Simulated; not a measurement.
# InSe: a single point and what it writes

The system is InSe, a structure type of another compound, with these elements put in. Wanted, at the geometry given: gap or metal, charges, bonding, and the stress on the cell.

Method: DFT, r2SCAN, no spin polarisation, plane waves, PAW.

**1. The cell**

The structure is cubic, space group Fm-3m (No. 225). Conventional cell: a = 5.720 Å, b = 5.720 Å, c = 5.720 Å, α = 90.00°, β = 90.00°, γ = 90.00°. In (site symmetry m-3m) has 6 Se at 2.86 Å as nearest neighbours. Se (site symmetry m-3m) has 6 In at 2.86 Å as nearest neighbours.

Its coordinates follow in the input file.

It is a restart: the density comes from an earlier run on this cell.

**2. Self-consistent run**

input.yaml

```yaml
crystal:
  lattice:
    - [0.0, 2.860188, 2.860188]
    - [2.860188, 0.0, 2.860188]
    - [2.860188, 2.860188, 0.0]
  atoms:
    - { symbol: In, position: [0.0, 0.0, 0.0] }
    - { symbol: Se, position: [0.5, 0.5, 0.5] }
  symmetry: { tolerance: 0.0003 }
kpoints:
  mp_grid: { grid: [10, 10, 10], shift: [0, 0, 0] }
  band_path:
    path:
      - [0.0, 0.0, 0.0]
      - [0.5, 0.0, 0.5]
      - [0.625, 0.25, 0.625]
      - [0.375, 0.375, 0.75]
      - [0.0, 0.0, 0.0]
      - [0.5, 0.5, 0.5]
      - [0.5, 0.25, 0.75]
      - [0.5, 0.0, 0.5]
    npoints: 8
magnetization:
  spin_polarized: false
scf:
  occupations: { method: gaussian, width: 0.0798 }
  lower_state_search: "off"
  max_iter: 200
hamiltonian:
  pseudopotentials: { kind: paw }
  xc: r2scan
basis:
  ecutwfc: 500
  fft_grid_basis: typed
output:
  forces: true
  stress: true
  eigenvalues: true
  bader: true
  populations: true
  elf: true
  write_potential: true
  volumetric_format: npy
  dos:
    e_range: [-12, 8]
    de: 0.05
    projected: { site_lists: { In: [In], Se: [Se] } }
checkpoint:
  read: saved_state
```

Log:

```text
Warning: RAYON_NUM_THREADS=1 ignored (pool sized by the plan → 1); use --threads N
Engine: dft, aarch64-unknown-linux-gnu
Pseudopotentials: kind: paw
Pseudopotential: In, paw, valence charge 13, recommended cutoff 500 eV (meta_gga), In.paw
Pseudopotential: Se, paw, valence charge 16, recommended cutoff 500 eV (meta_gga), Se.paw
Functional definition: r2SCAN
  parameter k0 = 0.174
  parameter k1 = 0.065
  parameter a1 = 4.9479
  exchange = r2scan_x(k0 = k0, k1 = k1, a1 = a1)
  correlation = r2scan_c
Crystal: 2 atoms, lattice volume = 46.797 Å³
Basis set: ecut = 500 eV, 1243 PW (Γ), exchange–correlation on 120×120×120 points (64 copies of the dense FFT grid, shifted against one another)
Bands: 19, of which v1, the nominal top of the filled ones, is band 15 counted from 1 (14 counted from 0)
Symmetry: 48 space group operations
Space group: Fm-3m (ITA 225), of the structure as read, at distance tolerance 1.1e-3 Å
k-points: 47 of 1000
Non-local potential: In, projectors of the file, l = 0: 2, l = 1: 2, l = 2: 2, l = 3: 2
Non-local potential: Se, projectors of the file, l = 0: 2, l = 1: 2, l = 2: 3, l = 3: 1
PAW form: soft (Blöchl's): semilocal exchange-correlation on the pseudo side does not see the compensation charge
PAW frozen core: In, regenerated for the run's functional (the file was generated under x = pbe(κ = 0.804, μ = 0.2195149727645171), c = pbe(β = 0.06672455060314922))
PAW frozen core: Se, regenerated for the run's functional (the file was generated under x = pbe(κ = 0.804, μ = 0.2195149727645171), c = pbe(β = 0.06672455060314922))
PAW one-centre angular grid: In, 590 points (default); XC on 289 of its mesh's 2783 points in the sphere
PAW one-centre angular grid: Se, 590 points (default); XC on 160 Gauss nodes
Initial density: read from a saved state, or passed on in memory by an earlier SCF of this step, an earlier step, the calling program or the single point that the run made first
Initial wavefunctions: pseudopotential atomic-orbital guess
Functional: x = r2scan, c = r2scan; τ floored in thin density (d = 2e-4 eV/Å³)
iter 1 solved again at ethr=1.94e-6 eV; its pass at ethr=3.10e-3 eV (dr2=5.63e-4 eV) is discarded
SCF iter   1: F=-11090.999173 eV  HF=-11090.999572 eV  |F-HF|=3.99e-4  |Δ(HF+E_count)|=         —  Δρ=1.09e-3  dr2=7.70e-4  dr2_τ=6.42e-5  ethr=1.94e-6  ⟨swp⟩=2.1  Hψ=6425  notcnv=0
preconditioner: auto → none  [insulator: Δε(μ)=0.149 eV  Ē_g=16.126 eV  σ=0.080 eV  W_gap=0.70  n_scr=14 (ndim 8)  ℏωp=23.7 eV  f_vac=0.009  D(μ)=0.36/eV (n_scr^D=0)  ε∞_Penn≈3.2]
SCF iter   2: F=-11090.999393 eV  HF=-11090.999376 eV  |F-HF|=1.73e-5  |Δ(HF+E_count)|=   1.96e-4  Δρ=3.13e-4  dr2=3.02e-5  dr2_τ=6.43e-6  ethr=1.94e-6  ⟨swp⟩=2.5  Hψ=1572  notcnv=0
SCF iter   3: F=-11090.999399 eV  HF=-11090.999396 eV  |F-HF|=3.53e-6  |Δ(HF+E_count)|=   2.01e-5  Δρ=1.50e-4  dr2=7.52e-6  dr2_τ=4.06e-7  ethr=1.04e-7  ⟨swp⟩=2.0  Hψ=1577  notcnv=0
SCF iter   4: F=-11090.999401 eV  HF=-11090.999400 eV  |F-HF|=6.23e-7  |Δ(HF+E_count)|=   4.61e-6  Δρ=4.95e-5  dr2=5.20e-7  dr2_τ=4.03e-8  ethr=2.59e-8  ⟨swp⟩=2.0  Hψ=1107  notcnv=0
SCF iter   5: F=-11090.999401 eV  HF=-11090.999401 eV  |F-HF|=2.25e-9  |Δ(HF+E_count)|=   7.22e-7  Δρ=7.22e-6  dr2=1.22e-8  dr2_τ=3.37e-10  ethr=3.45e-10  ⟨swp⟩=9.1  Hψ=6276  notcnv=0
SCF 1 converged in 5 iterations: F = -11090.999401 eV  dr2 = 1.22e-8
NSCF: frozen V_eff on 57 k-points
SCF converged after 5 iterations
Free energy (F): -11090.999401 eV
Harris-Foulkes:  -11090.999401 eV  (|F-HF|=2.25e-9)
Internal energy: -11090.998219 eV  (E = F + TS)
E sigma→0 (E₀):  -11090.998810 eV
Entropy (-TS):   -0.001182 eV (-0.591 meV/atom)
Fermi energy:    10.899006 eV
--- Per-component energies (eV) ---
  E_band       = -390.747251
  E_kinetic    = 362.261897
  E_local      = -3366.159814  (includes V_loc(G=0)·N_el)
  E_nonlocal   = -227.395654
  E_hartree    = 1572.690190
  E_xc         = -300.666912
  E_vxc        = -214.027654  (∫ρ·V_xc dr)
  E_paw        = -6107.836987  (= ΣΔE_a)
  E_vpaw       = -103.257902  (= ΣTr[D̂ρ^β])
  E_aug_tail   = -0.000205  (compensation charges beyond the density's cutoff)
  E_vtau       = 12.456525  (kinetic-family band-sum trace: ∫τ·v_τ [+ j·A + Jᵃ·Aᵃ] dr)
  E_ewald      = -3023.091510
  E_core_change = -0.799224  (= ΣΔE_core)
  E_smearing   = -0.001182  (= −TS)
  E_closure    = 0.000000  (closes the sum)
  Σ components = -11090.999401   (vs F -11090.999401, Δ=0.00e0)
--- Forces (eV/Å), atoms counted from 1 ---
  atom   1  In    -0.00000000     0.00000000    -0.00000000
  atom   2  Se     0.00000000    -0.00000000    -0.00000000
  max |Σ_I F_I| component: 9.20e-31 eV/Å
--- Stress (GPa, compression-positive) ---
        4.868386       0.000000      -0.000000
        0.000000       4.868386      -0.000000
       -0.000000      -0.000000       4.868386
  P = ⅓ Tr σ = 4.8684 GPa (48.684 kbar)
--- Band table (eV; the first three rows and the last of 47) ---
  k-point 0: bands = ["-38.3782", "-38.3782", "-38.3738", "-38.3738", "-38.3738", "-4.6833", "-4.6833", "-4.6700", "-4.6700", "-4.6700", "-4.5862", "8.1642", "8.1642", "8.1642", "8.2994", "17.5461", "17.5461", "17.5461", "17.9483"]
  k-point 1: bands = ["-38.3782", "-38.3782", "-38.3737", "-38.3737", "-38.3737", "-4.6889", "-4.6889", "-4.6706", "-4.6652", "-4.6652", "-4.5020", "6.7404", "8.1866", "8.1866", "9.6647", "16.4402", "16.8748", "16.8748", "18.0053"]
  k-point 2: bands = ["-38.3781", "-38.3781", "-38.3737", "-38.3737", "-38.3737", "-4.7057", "-4.7057", "-4.6729", "-4.6504", "-4.6504", "-4.2651", "5.3197", "8.2529", "8.2529", "10.8615", "15.2621", "15.6155", "15.6155", "18.1218"]
  k-point 46: bands = ["-38.3782", "-38.3780", "-38.3737", "-38.3735", "-38.3734", "-5.2110", "-4.6941", "-4.6700", "-4.6325", "-4.5866", "-2.4663", "4.9232", "5.0335", "5.6723", "10.5899", "14.7821", "15.8661", "17.3156", "20.1019"]
--- Löwdin populations: 2 sites ---
  site symbol       q [e]
     0     In     12.7707
     1     Se     16.1831
  spilling = 0.001592 (of n_electrons = 29.000000)
--- Bader charges: 2 sites ---
  site symbol  charge [e]  shift [e]
     0     In      0.8917     0.0001
     1     Se     -0.8917     0.0001
  estimated error of the sums over rays = 2.1e-4 e
```

Run time: 17 s. Hardware: 1 thread of an Arm CPU, shared host; peak memory 0.54 GiB.

**3. Forces and stress**

All forces vanish by the symmetry of the sites.

Diagonalising the stress gives 4.87, 4.87, 4.87 GPa, so P = 4.87 GPa (positive in compression).

**4. The band path (bands.tsv)**

Levels near the Fermi level at the path's corners (eV):

```tsv
point	band 13	band 14	band 15	band 16	band 17	band 18
Γ	-2.73	-2.73	-2.60	6.65	6.65	6.65
X	-4.34	-4.34	-3.85	3.33	8.08	8.08
U	-5.98	-3.75	-1.44	4.32	5.66	6.92
K	-5.98	-3.75	-1.44	4.32	5.66	6.92
Γ	-2.73	-2.73	-2.60	6.65	6.65	6.65
L	-2.40	-2.40	0.99	2.69	2.69	3.07
W	-5.56	-5.56	0.18	3.31	5.68	5.68
X	-4.34	-4.34	-3.85	3.33	8.08	8.08
```

The same bands between the corners:

```
distance (1/Å)  band 15  band 16
          0.00    -2.60     6.65
          0.27    -0.40     4.27
          0.55    -0.49     3.86
          0.82    -2.84     3.58
          1.10    -3.85     3.33
          1.20    -3.36     3.42
          1.29    -2.69     3.69
          1.39    -2.05     4.05
          1.49    -1.44     4.32
          1.65    -0.57     3.84
          1.82     0.23     2.99
          1.99    -0.57     3.84
          2.16    -1.44     4.32
          2.45     0.33     3.34
          2.74     1.46     2.45
          3.03    -0.45     4.82
          3.32    -2.60     6.65
          3.56    -0.91     5.22
          3.80     0.40     3.91
          4.04     0.93     3.08
          4.28     0.99     2.69
          4.47     1.33     1.62
          4.66     0.49     2.37
          4.86     0.23     2.99
          5.05     0.18     3.31
          5.19    -0.53     4.15
          5.33    -1.79     4.04
          5.46    -3.00     3.52
          5.60    -3.85     3.33
```

**5. States by energy**

States per cell by energy window, from dos.tsv and pdos.tsv (tetrahedra; eV from the Fermi level):

```tsv
from	to	total	In s	In p	Se p
-8.0	-7.0	0.67	0.26	0.03	0.35
-7.0	-6.0	1.13	0.35	0.13	0.57
-6.0	-5.0	0.59	0.10	0.12	0.34
-5.0	-4.0	1.21	0.07	0.27	0.84
-4.0	-3.0	1.48	0.04	0.23	1.17
-3.0	-2.0	1.05	0.06	0.08	0.88
-2.0	-1.0	0.25	0.12	0.04	0.07
-1.0	0.0	0.56	0.25	0.10	0.18
0.0	1.0	0.85	0.34	0.18	0.26
1.0	2.0	0.27	0.06	0.11	0.05
2.0	3.0	0.71	0.06	0.45	0.08
3.0	4.0	1.43	0.05	0.86	0.14
4.0	5.0	1.44	0.06	0.77	0.20
```

**6. Atomic charges**

By element, from the tables in the log (a charge is positive for electrons lost): Löwdin charges also hold the electrons that the projection spills.

```tsv
element	atoms	Bader charge (e)	Bader volume (Å³)	Löwdin charge (e)
In	1	+0.89	19.6	+0.23
Se	1	-0.89	27.2	-0.18
```

**7. Maps of the fields**

Maps in the plane spanned by b and c at height 0.000 along a (axes of the input's cell), one cell: b runs left to right (12 points from zero), c bottom to top (12 points), 60° apart. Inside the augmentation spheres the fields are the smooth ones.

Valence density. Ten steps from '0' (0.07 e/Å³) to '9' (13.10 e/Å³), finer at the low end (step k begins (100^(k/10) - 1)/99 of the way up):
```
997410000147
676410000014
244210000001
111110000000
000000000000
000000000000
000000000000
100000001111
210000001244
641000001467
974100001479
996210001269
```

ELF. Values, 12 rows by 12 columns:
```
0.01 0.01 0.13 0.28 0.20 0.15 0.08 0.08 0.15 0.20 0.28 0.13
0.21 0.13 0.21 0.28 0.20 0.18 0.14 0.13 0.14 0.18 0.20 0.28
0.25 0.28 0.28 0.25 0.20 0.18 0.17 0.19 0.19 0.17 0.18 0.20
0.19 0.20 0.20 0.20 0.19 0.15 0.14 0.19 0.23 0.19 0.14 0.15
0.10 0.15 0.18 0.18 0.15 0.10 0.08 0.13 0.19 0.19 0.13 0.08
0.06 0.08 0.14 0.17 0.14 0.08 0.06 0.08 0.14 0.17 0.14 0.08
0.10 0.08 0.13 0.19 0.19 0.13 0.08 0.10 0.15 0.18 0.18 0.15
0.19 0.15 0.14 0.19 0.23 0.19 0.14 0.15 0.19 0.20 0.20 0.20
0.25 0.20 0.18 0.17 0.19 0.19 0.17 0.18 0.20 0.25 0.28 0.28
0.21 0.28 0.20 0.18 0.14 0.13 0.14 0.18 0.20 0.28 0.21 0.13
0.01 0.13 0.28 0.20 0.15 0.08 0.08 0.15 0.20 0.28 0.13 0.01
0.00 0.01 0.21 0.25 0.19 0.10 0.06 0.10 0.19 0.25 0.21 0.01
```

Atoms within 0.2 Å of the plane, in fractions of b and c: In at (0.00, 0.00).

Along short contacts, where the density is least:

```tsv
contact	length (Å)	minimum at (fraction)	density (e/Å³)	ELF
In1–Se2	2.860	0.47	0.268	0.34
```

```
fraction  In1–Se2
     0.2     3.75
     0.3    0.951
     0.4    0.333
     0.5    0.275
     0.6    0.426
     0.7    0.842
     0.8     3.69
```

(Smooth valence density in e/Å³ at fractions of each contact.)

**8. Summary of results**

| quantity | value |
| --- | --- |
| largest force | 0.000 eV/Å |
| pressure | 4.9 GPa |
| formation energy (elements from separate runs) | -0.53 eV/atom |
| character | metal |
| density of states, mean within 0.25 eV of the Fermi level | 0.91 per eV per cell |
| Bader charges | In +0.89, Se -0.89 e |

In words: It is a metal; within 0.25 eV of the Fermi level the density of states averages 0.91 per eV per cell, mostly In s (43 %), Se p (34 %) and In p (18 %). Against the elements' reference phases (In body-centred tetragonal, Se trigonal (grey) selenium; separate runs with the same functional) the formation energy is -0.53 eV per atom, a bound cell by that test. By Bader's partition In gives up most (+0.89 e) and Se takes most (-0.89 e). At 4.9 GPa the cell is compressed and would expand.

Keep in mind: an odd count of electrons without spin polarisation forces a partly filled band.
